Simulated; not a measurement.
## What a trial cell of Sr₃Zn relaxes into

Level of theory: DFT PBE, scalar-relativistic, plane waves, PAW. Cutoff 420 eV, Γ-centred k mesh, Gaussian smearing, no spin polarisation in the final step.

Sr₃Zn was placed on the BiF3 (D0_3) structure type (Fm-3m, No. 225), with Zn in place of Bi, Sr in place of F, at a guessed volume.

```
Sr Zn
1.0
     0.00000    4.44853    4.44853
     4.44853    0.00000    4.44853
     4.44853    4.44853    0.00000
Sr Zn
3 1
Direct
  0.50000 0.50000 0.50000
  0.25000 0.25000 0.25000
  0.75000 0.75000 0.75000
  0.00000 0.00000 0.00000
```

Steps on the 10×10×10 mesh (4 atoms). 4 of 5 steps are shown, and the free energy counts from the last. Trial steps that were taken back and renewals of the plane-wave basis can be among the rows.

```csv
step,ΔF (meV/atom),V (Å³/atom),P (GPa)
1,12.3,44.02,-0.99
2,5.5,42.75,-0.70
3,0.0,39.95,0.13
5,0.0,40.37,-0.01
```

A final relaxation ran on a 10×10×10 mesh. The relaxed crystal, Fm-3m (No. 225):

```cif
data_structure
_symmetry_space_group_name_H-M 'Fm-3m'
_symmetry_Int_Tables_number 225
_cell_length_a 8.6442
_cell_length_b 8.6442
_cell_length_c 8.6442
_cell_angle_alpha 90.000
_cell_angle_beta 90.000
_cell_angle_gamma 90.000
_cell_volume 645.91
loop_
_atom_site_label
_atom_site_type_symbol
_atom_site_symmetry_multiplicity
_atom_site_Wyckoff_symbol
_atom_site_fract_x
_atom_site_fract_y
_atom_site_fract_z
_atom_site_occupancy
Sr1 Sr 4 b 0.50000 0.00000 0.00000 1
Sr2 Sr 8 c 0.25000 0.75000 0.75000 1
Zn1 Zn 4 a 0.00000 0.00000 0.00000 1
```

```
Volume per atom          : 40.37 Å³
Density                  : 3.38 g/cm³
Energy over the elements : 0.12 eV/atom
Gap on the 10×10×10 mesh : 0 eV (a metal)
```

The zero of energy is the elements' standard structures at the same level; no fitted shifts are applied.

The final run used a 10×10×10 mesh on its 4-atom cell and 0.10 eV smearing. The k mesh leaves about 4 meV/atom of noise in metals.

A structure relaxed within its symmetry needn't be a true minimum.

Cost: 3 runs of about 0.44 core-minutes in all, on AMD EPYC 9B45 (Zen 5) (shared hosts).